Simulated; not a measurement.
BN with Fe replacing B — ⁵⁷Fe Mössbauer parameters

Cell: a supercell of BN (space group P6_3/mmc) built from a computed structure from the Materials Project (it need not be an observed phase), with the ions relaxed around the defect (PBE).

Space group P-6m2 (No. 187); a = 7.5049, c = 7.3693 Å, γ = 120.00°.

```csv
site,Wyckoff,site symmetry,x,y,z
Fe,1b,-6m2,0.0000,0.0000,0.5000
B2,6m,m..,0.9990,0.3402,0.5000
B6,1d,-6m2,0.3333,0.6667,0.5000
B8,1f,-6m2,0.6667,0.3333,0.5000
B10,3j,mm2,0.8890,0.1110,0.0000
B11,3j,mm2,0.8889,0.4444,0.0000
B14,3j,mm2,0.2221,0.4443,0.0000
N19,3k,mm2,0.7416,0.8708,0.5000
N20,3k,mm2,0.7772,0.2228,0.5000
N24,3k,mm2,0.1122,0.5561,0.5000
N28,3j,mm2,0.7777,0.8889,0.0000
N29,3j,mm2,0.7778,0.2222,0.0000
N33,3j,mm2,0.1111,0.5556,0.0000
```

One atom of each set is listed.

All values are calculated (DFT, r2SCAN, plane waves and PAW, scalar-relativistic, collinear spin, 500 eV cutoff, Γ-centred 3×3×3 k-points, Fermi–Dirac smearing 0.01 eV), not measured. Start moments as typed (μB): 5 on each Fe, none on the rest. The program fits them to the shells of the files, so those used differ somewhat.

Isomer shifts (against α-Fe) follow from the electron density at the nucleus, δ = α(ρ − ρ₀), with α = -0.330 mm s⁻¹ a₀³ and ρ₀ = 14889.24 a₀⁻³ from a line fitted to 9 measured compounds at this level of theory (rms miss 0.08 mm/s). ΔE_Q = ½eQV_zz(1 + η²/3)^½ with Q = 0.160 b for the 14.4 keV state. B_c is the Fermi-contact field along the atom's own moment; orbital and dipolar fields are not included.

Task: Where do the absorption lines lie when the magnetic splitting is averaged out (above the ordering temperature, with the gradients of this state)?

Result: Fe (1 atom a cell): δ = -0.96, |ΔE_Q| = 0.13 mm/s, a doublet at -1.02 and -0.89 mm/s.

Task: And the six lines of Fe from the contact field alone, leaving the quadrupole term aside?

Result: With |B_c| = 9.6 T and nuclear moments 0.090604 and -0.15532 μN the lines lie at -2.51, -1.86, -1.20, -0.71, -0.05, 0.60 mm/s, in the ratio 3:2:1:1:2:3 for a powder.

The defect repeats with the cell of 36 atoms, so it feels its images: sites between two images don't show the values beside a lone defect, and zeros or small values of η there can come from the images' arrangement. The relaxation keeps the site symmetry -6m2 of the start, so the impurity can't leave its site; a distortion that would localise the partly filled state isn't explored. The defect cell has no gap above 0.1 eV on its mesh, so the values can hang on the smearing and the k-mesh. The program didn't check the stability of this electronic state in full, so a lower one may lie near. With these PAW files V_zz is typically within 2 to 3 % of all-electron values, but misses above 10 % occur on Fe. The cell keeps the host's lattice, where the r2SCAN pressure is 10 GPa. Shifts outside the range of the fitted compounds (-0.1 to 1.5 mm/s for Fe) are extrapolations. Semilocal functionals underestimate the core's spin polarisation, so contact fields of ionic iron come out too small in magnitude. On Fe B_c is a small difference of large parts, and can be wrong severalfold and even in sign.

Timing: the run behind this (36 atoms in its input) needed 7.5 min (wall time) on one thread of Arm Neoverse V2. Launch command: `dft run input.yaml --threads 1 --pin off --max-ram 3072MiB --backend cpu --events-out ev --progress --plain --runs-dir out`. The machine was shared, so the time is rough. The program was a development build.
